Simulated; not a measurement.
# What DFT gives for LaIO

```
La O I
1.0
     4.01824    0.00000    0.00000
     0.00000    4.01824    0.00000
     0.00000    0.00000    9.24407
La O I
2 2 2
Direct
  0.00000 0.50000 0.12000
  0.50000 0.00000 0.88000
  0.00000 0.00000 0.00000
  0.50000 0.50000 0.00000
  0.00000 0.50000 0.67500
  0.50000 0.00000 0.32500
```

Single point with a composed functional ({exchange: {slater: 0.66, b88: 0.34}, correlation: pbe}), no spin polarisation. Cutoff 420 eV, PAW datasets, 6×6×3 Γ-centred k mesh, fermi-dirac filling (width 0.1 eV).

Electronic structure: The gap is 3.14 eV, direct at the points sampled.
Band edges: Within 0.7 eV of the edges, the states project mainly on I p (84 %) below the gap and on La d (46 %) and La f (39 %) above it.
Stress: The pressure is 2.3 GPa (compression positive), so with the atoms held at these fractions the cell would first expand; the forces are large, so a full relaxation may end otherwise. The principal stresses 1.2, 2.8, 2.8 GPa differ, so its shape would change too.
Contacts: La–O at 2.29 Å: least valence density 0.54 e/Å³ and ELF 0.24 there. I–La at 3.42 Å: least valence density 0.15 e/Å³ and ELF 0.15 there. I–O at 3.61 Å: least valence density 0.08 e/Å³ and ELF 0.09 there, a closed-shell (ionic or weak) contact. Both are smooth PAW fields, read partly inside the augmentation spheres.
Charges: Bader charges in e: La +1.91, I -0.63, O -1.27. In the mean La gives up most and O takes most.
Forces: The largest is on La1 (and as large on other atoms): 1.62 eV/Å, components (0.00, 0.00, 1.62). It makes 119° with the line to a nearest neighbour, O3 at 2.30 Å.

Origin: a known structure type with other elements, at an estimated volume, so it need not be a known compound. Caveats: no spin-orbit coupling, which can shift this gap by tenths of an eV; atoms or cell far from equilibrium; forces of this functional can be a tenth off on these datasets; f levels without a U or exact exchange are poorly placed.

Cost: the run behind this (6 atoms in its input) took 54 s (wall time) on one thread (processor not recorded). The program was a development build.
